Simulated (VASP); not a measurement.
AlAs (strained zincblende): one PBE single-point calculation in two programs

```
CELL_PARAMETERS angstrom
0.00000 2.78215 2.89177
2.78215 0.00000 2.89177
2.78215 2.78215 0.00000
ATOMIC_POSITIONS crystal
Al 0.00000 0.00000 0.00000
As 0.25000 0.25000 0.25000
```

The two codes use different PAW datasets and cutoffs. VASP's cell holds 8 valence electrons and the unnamed code's 18. The unnamed code's stress includes a Pulay correction; VASP's doesn't.

Cutoffs: 520 eV in VASP, 420 eV in the unnamed code. k meshes: 8×8×8 and 8×8×8.

|  | VASP | unnamed code |
| --- | --- | --- |
| gap between bands v and c | 1.28 eV | 1.29 eV |
| least direct gap | 2.08 eV | 2.08 eV |
| pressure | 3.8 GPa | 3.6 GPa |

Band v is the last that the valence electrons fill when counted band by band, and c is the next. Levels in eV from the top of v, the unnamed code:

```csv
point,v−1,v,c,c+1
Γ,0.00,0.00,2.08,4.24
X,-2.08,-2.08,1.49,2.48
K,-3.52,-1.98,2.08,4.79
L,-1.06,-0.74,2.09,4.52
W,-3.28,-2.92,4.38,5.71
```

VASP:

```json
{"point": "Γ", "v−1": "0.00", "v": "0.00", "c": "2.08", "c+1": "4.23"}
{"point": "X", "v−1": "-2.09", "v": "-2.09", "c": "1.48", "c+1": "2.46"}
{"point": "K", "v−1": "-3.53", "v": "-1.98", "c": "2.07", "c+1": "4.78"}
{"point": "L", "v−1": "-1.07", "v": "-0.74", "c": "2.09", "c+1": "4.51"}
{"point": "W", "v−1": "-3.29", "v": "-2.93", "c": "4.37", "c+1": "5.70"}
```

Cost: the PBE single point behind this (2 atoms in its input) took 38 s (wall time) on one MPI rank of Intel Xeon Platinum 8488C. Command: `mpirun -np 1 vasp_std`. The host was shared with other jobs, which can slow a run.
